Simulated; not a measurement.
The calculation used DFT PBE, scalar-relativistic, plane waves, PAW. All cells share a 420 eV cutoff and Γ-centred k meshes spaced at most about 0.3 Å⁻¹ (about 0.25 or finer for metals, 2π included). Spin is collinear in cells that carry moments; the others ran without spin or lost their moments.

Temperature and zero-point effects are left out.

Task: Order these relaxed structures of Sr3NbO2 by energy, lowest first, with the energy over the lowest of them.
A.
(parallel moments up to 2.7 μB)
```cif
data_structure
_symmetry_space_group_name_H-M 'Cmmm'
_symmetry_Int_Tables_number 65
_cell_length_a 6.5683
_cell_length_b 15.8846
_cell_length_c 3.4577
_cell_angle_alpha 90.000
_cell_angle_beta 90.000
_cell_angle_gamma 90.000
_cell_volume 360.76
loop_
_atom_site_label
_atom_site_type_symbol
_atom_site_symmetry_multiplicity
_atom_site_Wyckoff_symbol
_atom_site_fract_x
_atom_site_fract_y
_atom_site_fract_z
_atom_site_occupancy
Sr1 Sr 4 i 0.50000 0.21788 0.00000 1
Sr2 Sr 2 d 0.00000 0.00000 0.50000 1
Nb1 Nb 2 b 0.50000 0.00000 0.00000 1
O1 O 4 f 0.25000 0.25000 0.50000 1
```

B.
(parallel moments up to 3.0 μB)
```cif
data_structure
_symmetry_space_group_name_H-M 'Cmmm'
_symmetry_Int_Tables_number 65
_cell_length_a 7.2488
_cell_length_b 13.1661
_cell_length_c 3.7697
_cell_angle_alpha 90.000
_cell_angle_beta 90.000
_cell_angle_gamma 90.000
_cell_volume 359.77
loop_
_atom_site_label
_atom_site_type_symbol
_atom_site_symmetry_multiplicity
_atom_site_Wyckoff_symbol
_atom_site_fract_x
_atom_site_fract_y
_atom_site_fract_z
_atom_site_occupancy
Sr1 Sr 4 j 0.50000 0.29211 0.50000 1
Sr2 Sr 2 b 0.50000 0.00000 0.00000 1
Nb1 Nb 2 a 0.00000 0.00000 0.00000 1
O1 O 4 j 0.00000 0.37243 0.50000 1
```

C.
(no moments)
```cif
data_structure
_symmetry_space_group_name_H-M 'P4/mmm'
_symmetry_Int_Tables_number 123
_cell_length_a 3.1294
_cell_length_b 3.1294
_cell_length_c 11.9288
_cell_angle_alpha 90.000
_cell_angle_beta 90.000
_cell_angle_gamma 90.000
_cell_volume 116.82
loop_
_atom_site_label
_atom_site_type_symbol
_atom_site_symmetry_multiplicity
_atom_site_Wyckoff_symbol
_atom_site_fract_x
_atom_site_fract_y
_atom_site_fract_z
_atom_site_occupancy
Sr1 Sr 2 h 0.50000 0.50000 0.23969 1
Sr2 Sr 1 d 0.50000 0.50000 0.50000 1
Nb1 Nb 1 a 0.00000 0.00000 0.00000 1
O1 O 2 g 0.00000 0.00000 0.36877 1
```

Result: C (0 meV/atom), A (343 meV/atom), B (541 meV/atom). Forms: C P4/mmm; A Cmmm; B Cmmm. Counting O atoms around Nb and Sr (those within 1.25 times the shortest such distance or 1.15 times the sum of covalent radii, 1.27 where that leaves under three; a plus sign parts nearer from farther groups; the shortest distance is added where it exceeds 1.18 times the sum of covalent radii; a slash parts the counts of unlike sites): C has Sr 4/8, Nb 2+8 from 4.4 Å; A has Sr 4/4 from 4.3 Å, Nb 8 from 4.6 Å; B has Sr 1/4, Nb 8+4 from 4.4 Å. All come from invented guesses. The lowest form computed isn't among them: it has space group P6/mmm (No. 191), 22.6 Å³/atom and lies 5 meV/atom below the best shown.

In P4/mmm an odd number of electrons in the primitive cell allows no gap without spin; a larger cell or a magnetic state could open one. A magnetic state wasn't ruled out in cells without spin, among them P4/mmm. Another magnetic order may lie lower. Cells relaxed within their symmetry can be saddle points. Some types were kept out of the candidates beforehand, so the set may lack a known form.
